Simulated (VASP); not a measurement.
AlAs:

```
Al As
1.0
     4.01340    0.00000    0.00000
     0.00000    5.67580    0.00000
     0.00000    0.00000    4.01340
Al As
2 2
Direct
  0.00000 0.00000 0.00000
  0.50000 0.50000 0.50000
  0.00000 0.25000 0.50000
  0.50000 0.75000 0.00000
```

The cell was built by a generator and isn't the measured one.

| Quantity | Value |
| --- | --- |
| Program | VASP 6.6.1 |
| Task | relaxation of cell and atoms |
| Functional | PBE |
| Potentials or basis | VASP PAW PBE potentials, release 64 (Al, As) |
| Cutoff | 600 eV |
| k mesh | 8 × 6 × 8 |
| Occupations | gaussian, width 0.02 eV |
| Spin | no spin polarisation |

At the start: pressure 2.2 GPa; volume 22.86 Å³/atom.

Task: Where does the relaxation end?

Result: Over 6 steps the energy falls by 26.6 meV/atom and the volume is 23.64 Å³/atom (+3.5 %); space group Imm2 (No. 44, to 0.05 Å).

The path:
| step | energy change (eV) | largest force (eV/Å) | pressure (GPa) | volume (Å³) |
| --- | --- | --- | --- | --- |
| 1 | 0.0000 | 0.0000 | 2.16 | 91.42 |
| 2 | -0.0485 | 0.0000 | 1.03 | 92.79 |
| 3 | -0.0504 | 0.0000 | 0.99 | 92.84 |
| 4 | -0.0611 | 0.0000 | 0.77 | 93.16 |
| 5 | -0.0921 | 0.0000 | 0.19 | 94.12 |
| 6 | -0.1065 | 0.0000 | -0.05 | 94.58 |

Final structure:
```
Al As
1.0
     4.01340    0.00000    0.00000
     0.00000    5.67580    0.00000
     0.00000    0.00000    4.15191
Al As
2 2
Direct
  0.00000 0.00000 0.00000
  0.50000 0.50000 0.50000
  0.00000 0.25000 0.50000
  0.50000 0.75000 0.00000
```

Caveat: the run breaks the cell's symmetry a little.

The PBE cell relaxation behind this (4 atoms in its input) needed 33 s of wall time on 4 MPI ranks of Intel Xeon 6975P-C (Granite Rapids). The command was `mpirun -np 4 vasp_std > vasp.out`. The host was shared with other jobs.
